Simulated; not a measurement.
**YC (zincblende): a single-point run**

The task is a single-point run on YC (zincblende). The structure is shown as the input types it.

Method: DFT PBE, scalar-relativistic, plane waves, PAW.

2 further runs of the same task are left out: 1 that didn't finish, 1 set aside as unsound or not needed.

### 1 The system as given

The structure is cubic, space group F-43m (No. 216). The conventional cell has a = 5.449 Å, b = 5.449 Å, c = 5.449 Å, α = 90.00°, β = 90.00°, γ = 90.00°. Y (site symmetry -43m) is surrounded by 4 C at 2.36 Å. C (site symmetry -43m) has 4 Y at 2.36 Å as nearest neighbours.

Coordinates:

```cif
data_structure
_symmetry_space_group_name_H-M 'P 1'
_symmetry_Int_Tables_number 1
_cell_length_a 3.8532
_cell_length_b 3.8532
_cell_length_c 3.8532
_cell_angle_alpha 60.000
_cell_angle_beta 60.000
_cell_angle_gamma 60.000
_cell_volume 40.45
loop_
_atom_site_label
_atom_site_type_symbol
_atom_site_fract_x
_atom_site_fract_y
_atom_site_fract_z
_atom_site_occupancy
Y1 Y 0.00000 0.00000 0.00000 1
C1 C 0.25000 0.25000 0.25000 1
```

### 2 The calculation

Input file input.yaml:

```yaml
crystal:
  lattice:
    - [0.0, 2.7246330025, 2.7246330025]
    - [2.7246330025, 0.0, 2.7246330025]
    - [2.7246330025, 2.7246330025, 0.0]
  atoms:
    - { symbol: "Y", position: [0.0, 0.0, 0.0] }
    - { symbol: C, position: [0.25, 0.25, 0.25] }
basis:
  ecutwfc: 420
  ecutrho_ratio: 2
kpoints:
  mp_grid: { grid: [12, 12, 12] }
hamiltonian:
  xc: pbe
scf:
  occupations: { method: gaussian, width: 0.05 }
  max_iter: 75
output:
  forces: true
  stress: true
```

Run with:

```sh
$ dft run input.yaml --threads 2 --pin off --max-ram 2662MiB --backend cpu --events-out ev --progress --plain --runs-dir out
```

What happens when this is run?

This run ends as converged, with warnings (cutoff below recommended). Its log warns: «basis.ecutrho_ratio = 2 (ecutrho = 840 eV) is below the records' recommended 1680 eV»

The suspect setting: basis.ecutrho_ratio is 2. What could go wrong: density grid too coarse. The run converged, but that does not make its result sound.

Run again and compare: set basis.ecutrho_ratio to 4.

Of two timed runs behind this (inputs of 2 atoms), the shorter took 1.4 s of wall time and the longer 1.5 s, on 2 threads of Arm Neoverse V2. For example: PBE single point, 1.5 s. The hosts were shared, so the times are rough. The program was a development build.
